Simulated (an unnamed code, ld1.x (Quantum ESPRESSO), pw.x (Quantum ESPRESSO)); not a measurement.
## boron (B): does the TM potential hold in the solid?

B, norm-conserving Troullier–Martins (Kleinman–Bylander form), made with ld1.x (Quantum ESPRESSO) 7.5 (PBE, scalar-relativistic). Core [He], reference 2s2 2p1. Waves: 2s (bound): rc 1.30 bohr; 2p (bound): rc 2.90 bohr; 3d channel at 0.5 Ry: rc 2.55 bohr. Local part: all-electron potential smoothed inside 2.60 bohr (lloc = -2). Core correction: a·sin(br)/r model core, default radius (core density twice the valence density).

Atomic tests: cutoffs needed: 21 Ry and 55 Ry (the cutoffs (Ry, on a coarse ladder) from which the occupation-weighted sum of valence levels, in a spherical-Bessel basis at the reference potential, stays within 10 and 1 mRy of its value at 400 Ry); ghost test: no extra level below or beside the all-electron valence levels (s, p, d, f tested) (spherical-Bessel basis up to 400 Ry, 20 bohr box); largest excitation error: +276 meV (all-electron minus pseudo) for 2s1 2p0, out of 7 test configurations.

Crystal test: bcc B in pw.x 7.5, no spin, 18³ k-points, Fermi–Dirac smearing 0.01 Ry, cutoffs 70/280 Ry. The reference is all-electron LAPW (unnamed code) with the same functional, mesh and smearing; V0 and B0 come from Birch–Murnaghan fits to the pressures at five volumes. Errors are pseudo minus all-electron; Δ is the rms difference of the E(V) curves that follow from these fits, minima aligned, over ±6 % about the mean V0. Mesh and smearing are coarse, so the numbers serve the comparison and aren't converged zero-temperature values; the lattice is a test structure that the element need not adopt.

| V (Å³/atom) | P all-electron (GPa) | P pseudo (GPa) |
| --- | --- | --- |
| 5.869 | 11.78 | 14.43 |
| 6.024 | 4.93 | 8.01 |
| 6.178 | -1.02 | 2.38 |
| 6.332 | -6.17 | -2.57 |
| 6.487 | -10.61 | -6.88 |

All-electron: a0 = 2.308 Å (V0 = 6.15 Å³/atom), B0 = 225.7 GPa.

Pseudopotential: mean pressure error (GPa): +3.29; a0 (Å): 2.321; a0 error (%): +0.54; B0 error (%): -11.2; Δ (meV/atom): 4.6. The largest radius (2.90 bohr) exceeds half the bond length (1.89 bohr), so the spheres overlap, which is one possible source of error among others. This is a poor potential for the solid.

Question: At the middle volume, how do free energy and pressure move when the wave cutoff is lowered (ecutrho kept at four times it)?

Answer:

```
cutoff (Ry)  shift of F (meV/atom)  shift of P (GPa)
         32                  +33.4             +0.95
         42                  +30.1             -0.19
         56                   +5.6             -0.41
```

The run at the middle volume (195 k-points, 4 iterations) took about 5.4 s on one core of a shared host (Neoverse-V2, 96 threads, 742 GiB, load 57).
